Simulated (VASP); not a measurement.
# TiN (a cell with a defect) in VASP: relaxation of cell and atoms with LDA

Aim: the relaxation of cell and atoms of TiN (a cell with a defect) with LDA.

Everything below comes from runs of VASP 6.6.1. Logs are shortened: lines on timing, memory, paths and dates and some standing lists are left out, and cuts for length are marked.

**1. The crystal as given**

The cell holds a defect, 6 atoms: a = 4.240 Å, b = 4.240 Å, c = 4.240 Å, α = 90.00°, β = 90.00°, γ = 90.00°.

The cell was built by a generator and needn't be a form met in nature.

**2. Relaxation of cell and atoms, LDA**

Input file INCAR:

```
SYSTEM = TiN
ALGO = Normal
EDIFF = 1E-7
EDIFFG = -0.02
ENCUT = 600
IBRION = 2
ISIF = 3
ISMEAR = 1
KPAR = 4
LASPH = .True.
LCHARG = .False.
LREAL = .False.
LWAVE = .False.
NELM = 100
NSW = 60
PREC = Accurate
SIGMA = 0.2
```

Input file KPOINTS:

```
k-points
0
Gamma
  10 10 10
  0 0 0
```

Input file POSCAR:

```
TiN
1.0
    4.2400000000      0.0000000000      0.0000000000
    0.0000000000      4.2400000000      0.0000000000
    0.0000000000      0.0000000000      4.2400000000
Ti N
3 3
Direct
    0.0000000000      0.5000000000      0.5000000000
    0.5000000000      0.0000000000      0.5000000000
    0.5000000000      0.5000000000      0.0000000000
    0.5000000000      0.0000000000      0.0000000000
    0.0000000000      0.5000000000      0.0000000000
    0.0000000000      0.0000000000      0.5000000000
```

Potentials or basis: VASP PAW LDA potentials, release 64 (Ti_sv, N).

The run is started by

```console
> cat potpaw_LDA.64/Ti_sv/POTCAR potpaw_LDA.64/N/POTCAR > POTCAR
> mpirun -np 4 vasp_std > vasp.out
```

OUTCAR:

```text
SYSTEM = TiN
   EDIFF = 1E-7
   EDIFFG = -0.02
   ENCUT = 600
   IBRION = 2
   ISIF = 3
   ISMEAR = 1
   LASPH = .True.
   LREAL = .False.
   NELM = 100
   NSW = 60
   PREC = Accurate

 ion  position               nearest neighbor table
   1  0.000  0.500  0.500-   5 2.12   6 2.12   5 2.12   6 2.12
   2  0.500  0.000  0.500-   4 2.12   6 2.12   4 2.12   6 2.12
   3  0.500  0.500  0.000-   4 2.12   5 2.12   4 2.12   5 2.12
   4  0.500  0.000  0.000-   2 2.12   3 2.12   2 2.12   3 2.12
   5  0.000  0.500  0.000-   1 2.12   3 2.12   1 2.12   3 2.12
   6  0.000  0.000  0.500-   1 2.12   2 2.12   1 2.12   2 2.12

  LATTYP: Found a simple cubic cell.
 ALAT       =     4.2400000000

  Lattice vectors:

 A1 = (   4.2400000000,   0.0000000000,   0.0000000000)
 A2 = (   0.0000000000,   4.2400000000,   0.0000000000)
 A3 = (   0.0000000000,   0.0000000000,   4.2400000000)

Analysis of symmetry for initial positions (statically):
=====================================================================
 Subroutine PRICEL returns:
 Original cell was already a primitive cell.

 Routine SETGRP: Setting up the symmetry group for a
 simple cubic supercell.

 Subroutine GETGRP returns: Found 48 space group operations
 (whereof 48 operations were pure point group operations)
 out of a pool of 48 trial point group operations.

The static configuration has the point symmetry O_h .

Analysis of symmetry for dynamics (positions and initial velocities):
=====================================================================
 Subroutine PRICEL returns:
 Original cell was already a primitive cell.

 Routine SETGRP: Setting up the symmetry group for a
 simple cubic supercell.

 Subroutine GETGRP returns: Found 48 space group operations
 (whereof 48 operations were pure point group operations)
 out of a pool of 48 trial point group operations.

The dynamic configuration has the point symmetry O_h .

 Subroutine INISYM returns: Found 48 space group operations
 (whereof 48 operations are pure point group operations),
 and found     1 'primitive' translations

----------------------------------------------------------------------------------------

                                     Primitive cell

  volume of cell :      76.2250

  direct lattice vectors                    reciprocal lattice vectors
     4.240000000  0.000000000  0.000000000     0.235849057  0.000000000  0.000000000
     0.000000000  4.240000000  0.000000000     0.000000000  0.235849057  0.000000000
     0.000000000  0.000000000  4.240000000     0.000000000  0.000000000  0.235849057

  length of vectors
     4.240000000  4.240000000  4.240000000     0.235849057  0.235849057  0.235849057

  position of ions in fractional coordinates (direct lattice)
     0.000000000  0.500000000  0.500000000
     0.500000000  0.000000000  0.500000000
     0.500000000  0.500000000  0.000000000
     0.500000000  0.000000000  0.000000000
     0.000000000  0.500000000  0.000000000
     0.000000000  0.000000000  0.500000000

  ion indices of the primitive-cell ions
   primitive index   ion index
                 1           1
                 2           2
                 3           3
                 4           4
                 5           5
                 6           6

----------------------------------------------------------------------------------------

 KPOINTS: k-points

Automatic generation of k-mesh.
 Grid dimensions read from file:
 generate k-points for:   10   10   10

 Generating k-lattice:

  Cartesian coordinates                     Fractional coordinates (reciprocal lattice)
     0.023584906  0.000000000  0.000000000     0.100000000  0.000000000  0.000000000
     0.000000000  0.023584906  0.000000000     0.000000000  0.100000000  0.000000000
     0.000000000  0.000000000  0.023584906     0.000000000  0.000000000  0.100000000

  Length of vectors
     0.023584906  0.023584906  0.023584906

  Shift w.r.t. Gamma in fractional coordinates (k-lattice)
     0.000000000  0.000000000  0.000000000

 Subroutine IBZKPT returns following result:
 ===========================================

 Found     56 irreducible k-points:

 Following reciprocal coordinates:
            Coordinates               Weight
  0.000000  0.000000  0.000000      1.000000
  0.100000  0.000000  0.000000      6.000000
  0.200000  0.000000  0.000000      6.000000
  0.300000  0.000000  0.000000      6.000000
  0.400000  0.000000  0.000000      6.000000
  0.500000  0.000000  0.000000      3.000000
[... 16 lines left out ...]
  0.200000  0.100000  0.100000     24.000000
  0.300000  0.100000  0.100000     24.000000
 [... further k-points ...]
   k-points           NKPTS =     56   k-points in BZ     NKDIM =     56   number of bands    NBANDS=     30
   number of dos      NEDOS =    301   number of ions     NIONS =      6
   total plane-waves  NPLWV =  46656
   dimension x,y,z NGX =    36 NGY =   36 NGZ =   36
   dimension x,y,z NGXF=    72 NGYF=   72 NGZF=   72
   ions per type =               3   3
   NGX,Y,Z   is equivalent  to a cutoff of  14.12, 14.12, 14.12 a.u.
   NGXF,Y,Z  is equivalent  to a cutoff of  28.23, 28.23, 28.23 a.u.
 SYSTEM =  TiN
   PREC   = accura    normal or accurate (medium, high low for compatibility)
   ISTART =      0    job   : 0-new  1-cont  2-samecut
   ICHARG =      2    charge: 1-file 2-atom 10-const
   ISPIN  =      1    spin polarized calculation?
   LNONCOLLINEAR =      F non collinear calculations
   LSORBIT =      F    spin-orbit coupling
   LASPH  =      T    aspherical Exc in radial PAW
   ENCUT  =  600.0 eV  44.10 Ry    6.64 a.u.   8.47  8.47  8.47*2*pi/ulx,y,z
   NELM   =    100;   NELMIN=  2; NELMDL= -5     # of ELM steps
   EDIFF  = 0.1E-06   stopping-criterion for ELM
   LREAL  =      F    real-space projection
   EDIFFG = -.2E-01   stopping-criterion for IOM
   NSW    =     60    number of steps for IOM
   IBRION =      2    ionic relax: 0-MD 1-quasi-New 2-CG
   NFREE  =      1    steps in history (QN), initial steepest desc. (CG)
   ISIF   =      3    stress and relaxation
   ISYM   =      2    0-nonsym 1-usesym 2-fastsym
   POTIM  = 0.5000    time-step for ionic-motion
   TEBEG  =    0.0;   TEEND  =   0.0 temperature during run
   PSTRESS=    0.0 pullay stress
   NELECT =      51.0000    total number of electrons
   NUPDOWN=      -1.0000    fix difference up-down
   EMIN   =  10.00;   EMAX   =-10.00  energy-range for DOS
   EFERMI =   0.00;   METHOD = LEGACY
   ISMEAR =     1;   SIGMA  =   0.20  broadening in eV -4-tet -1-fermi 0-gaus
   EFERMI_NEDOS =   21; number of points for ismear=-14 and -15
   IALGO  =     38    algorithm
   IMIX   =      4    mixing-type and parameters
     AMIX     =   0.40;   BMIX     =  1.00
     AMIX_MAG =   1.60;   BMIX_MAG =  1.00
  volume/ion in A,a.u.               =      12.70        85.73
  Fermi-wavevector in a.u.,A,eV,Ry     =   1.431855  2.705814 27.894782  2.050209
  Thomas-Fermi vector in A             =   2.551546
   LORBIT       =      0    0 simple, 1 ext, 2 COOP (PROOUT), +10 PAW based schemes
   GGA     = CA    functional components
   LHFCALC =     F    Hartree Fock is set to
   AEXX    =    0.0000 exact exchange contribution
   IVDW    =     0    specifies the selected vdW correction
   LEPSILON=     F    determine dielectric tensor
   LRPA    =     F    only Hartree local field effects (RPA)
 conjugate gradient relaxation of ions
 non-spin polarized calculation
 Methfessel and Paxton  Order N= 1 SIGMA  =   0.20
  energy-cutoff  :      600.00
  volume of cell :       76.23
 maximum number of plane-waves:      2562
 NGX is ok and might be reduce to    36
   NGX = 17   NGY = 17   NGZ = 17

--------------------------------------- Ionic step        1  -------------------------------------------

 number of electron      50.9999984 magnetization

 Free energy of the ion-electron system (eV)
  ---------------------------------------------------
  ext. energy  EPLUGINS =         0.00000000
  ---------------------------------------------------
  free energy    TOTEN  =       -57.28846427 eV

  energy without entropy =      -57.28830941  energy(sigma->0) =      -57.28841265

------------------------ aborting loop because EDIFF is reached ----------------------------------------

  FORCE on cell =-STRESS in cart. coord.  units (eV):
  Direction    XX          YY          ZZ          XY          YZ          ZX
  --------------------------------------------------------------------------------------
  -------------------------------------------------------------------------------------
  Total      -11.2744575    -11.2744575    -11.2744575      0.0000000     -0.0000000     -0.0000000
  in kB     -236.9783465   -236.9783465   -236.9783465      0.0000000     -0.0000000     -0.0000000
  external PRESSURE =    -236.9783465 kB  Pullay stress =       0.0000000 kB

 VOLUME and BASIS-vectors are now :
 -----------------------------------------------------------------------------
  energy-cutoff  :      600.00
  volume of cell :       76.23
      direct lattice vectors                 reciprocal lattice vectors
     4.240000000  0.000000000  0.000000000     0.235849057  0.000000000  0.000000000
     0.000000000  4.240000000  0.000000000     0.000000000  0.235849057  0.000000000
     0.000000000  0.000000000  4.240000000     0.000000000  0.000000000  0.235849057
[... 81 lines left out ...]
 POSITION                                       TOTAL-FORCE (eV/Angst)
 -----------------------------------------------------------------------------------
      0.00000      2.03092      2.03092         0.000000     -0.000000      0.000000
      2.03092     -0.00000      2.03092         0.000000     -0.000000      0.000000
      2.03092      2.03092     -0.00000        -0.000000      0.000000      0.000000
      2.03092      0.00000     -0.00000        -0.000000      0.000000      0.000000
      0.00000      2.03092     -0.00000        -0.000000      0.000000      0.000000
      0.00000     -0.00000      2.03092        -0.000000      0.000000      0.000000
 -----------------------------------------------------------------------------------
    total drift:                                0.000000      0.000000      0.000000

  FREE ENERGIE OF THE ION-ELECTRON SYSTEM (eV)
  ---------------------------------------------------
  free  energy   TOTEN  =       -58.0766454183 eV

  energy  without entropy=      -58.0782058430  energy(sigma->0) =      -58.07716556

--------------------------------------- Ionic step        4  -------------------------------------------

 number of electron      51.0000010 magnetization

 Free energy of the ion-electron system (eV)
  ---------------------------------------------------
  ext. energy  EPLUGINS =         0.00000000
  ---------------------------------------------------
  free energy    TOTEN  =       -58.07760536 eV

  energy without entropy =      -58.07924213  energy(sigma->0) =      -58.07815095

 E-fermi :   7.4335     XC(G=0): -12.4237

 val. band max:        7.4135907691   @ k =   0.5000   0.3000   0.2000
 cond. band min:       7.4348275968   @ k =   0.1000   0.1000   0.1000
 fundamental gap:      0.0212368278
 Fermi energy:         7.4335404624

 k-point     1 :       0.0000    0.0000    0.0000
  band No.  band energies     occupation
      1     -48.4317      2.00000
      2     -48.2704      2.00000
      3     -48.2704      2.00000
      4     -25.3265      2.00000
      5     -25.3265      2.00000
      6     -25.3265      2.00000
[... 781 lines left out ...]
     29       9.4470     -0.00000
     30       9.5255     -0.00000

 [... further k-points ...]

------------------------ aborting loop because EDIFF is reached ----------------------------------------

  FORCE on cell =-STRESS in cart. coord.  units (eV):
  Direction    XX          YY          ZZ          XY          YZ          ZX
  --------------------------------------------------------------------------------------
  -------------------------------------------------------------------------------------
  Total       -0.0706003     -0.0706003     -0.0706003     -0.0000000     -0.0000000      0.0000000
  in kB       -1.6943293     -1.6943293     -1.6943293     -0.0000000     -0.0000000      0.0000000
  external PRESSURE =      -1.6943293 kB  Pullay stress =       0.0000000 kB

 VOLUME and BASIS-vectors are now :
 -----------------------------------------------------------------------------
  energy-cutoff  :      600.00
  volume of cell :       66.76
      direct lattice vectors                 reciprocal lattice vectors
     4.056702149  0.000000000 -0.000000000     0.246505650 -0.000000000 -0.000000000
     0.000000000  4.056702149 -0.000000000    -0.000000000  0.246505650  0.000000000
     0.000000000 -0.000000000  4.056702149     0.000000000  0.000000000  0.246505650

 POSITION                                       TOTAL-FORCE (eV/Angst)
 -----------------------------------------------------------------------------------
      0.00000      2.02835      2.02835         0.000000     -0.000000      0.000000
      2.02835     -0.00000      2.02835         0.000000     -0.000000      0.000000
      2.02835      2.02835     -0.00000        -0.000000      0.000000      0.000000
      2.02835      0.00000     -0.00000        -0.000000      0.000000      0.000000
      0.00000      2.02835     -0.00000        -0.000000      0.000000      0.000000
      0.00000     -0.00000      2.02835        -0.000000      0.000000      0.000000
 -----------------------------------------------------------------------------------
    total drift:                                0.000000      0.000000      0.000000

  FREE ENERGIE OF THE ION-ELECTRON SYSTEM (eV)
  ---------------------------------------------------
  free  energy   TOTEN  =       -58.0776053627 eV

  energy  without entropy=      -58.0792421323  energy(sigma->0) =      -58.07815095

 reached required accuracy - stopping structural energy minimisation
```

It took 5 min on 4 MPI ranks of Intel Xeon Platinum 8375C at 2.90GHz (Ice Lake), shared host; peak memory 0.27 GiB.

Results:

| Property | Result |
| --- | --- |
| Free energy | -58.0776 eV |
| Relaxed volume | 11.13 Å³/atom |
| Relaxed cell | a = 4.057 Å, b = 4.057 Å, c = 4.057 Å, α = 90.00°, β = 90.00°, γ = 90.00° |
| Space group after relaxing (to 0.05 Å) | Pm-3m (No. 221) |
| Energy gained by relaxing | 131.5 meV/atom |
| Ionic steps | 4 |
| Pressure after relaxing | -0.2 GPa |
| Band gap on the k mesh | none (metal or under the smearing width) |

Step by step:
```
step  energy change (eV)  largest force (eV/Å)  pressure (GPa)  volume (Å³)
   1              0.0000                0.0000          -23.70        76.23
   2              0.4578                0.0000           48.23        57.32
   3             -0.7882                0.0000           -1.05        67.01
   4             -0.7891                0.0000           -0.17        66.76
```

Final structure:
```
Ti N
1.0
     4.05670    0.00000    0.00000
     0.00000    4.05670    0.00000
     0.00000    0.00000    4.05670
Ti N
3 3
Direct
  0.00000 0.50000 0.50000
  0.50000 0.00000 0.50000
  0.50000 0.50000 0.00000
  0.50000 0.00000 0.00000
  0.00000 0.50000 0.00000
  0.00000 0.00000 0.50000
```

Levels at points of the mesh, in eV from the Fermi level:
```tsv
k point	band 23	band 24	band 25	band 26	band 27	band 28
(0.00, 0.00, 0.00)	-0.93	-0.93	-0.93	0.28	0.28	0.28
(0.50, 0.00, 0.00)	-1.25	-0.96	-0.96	-0.67	1.10	1.10
(0.50, 0.50, 0.00)	-2.53	-1.02	-0.31	0.52	0.52	0.82
(0.50, 0.50, 0.50)	-0.16	-0.16	-0.04	-0.04	-0.04	0.79
```
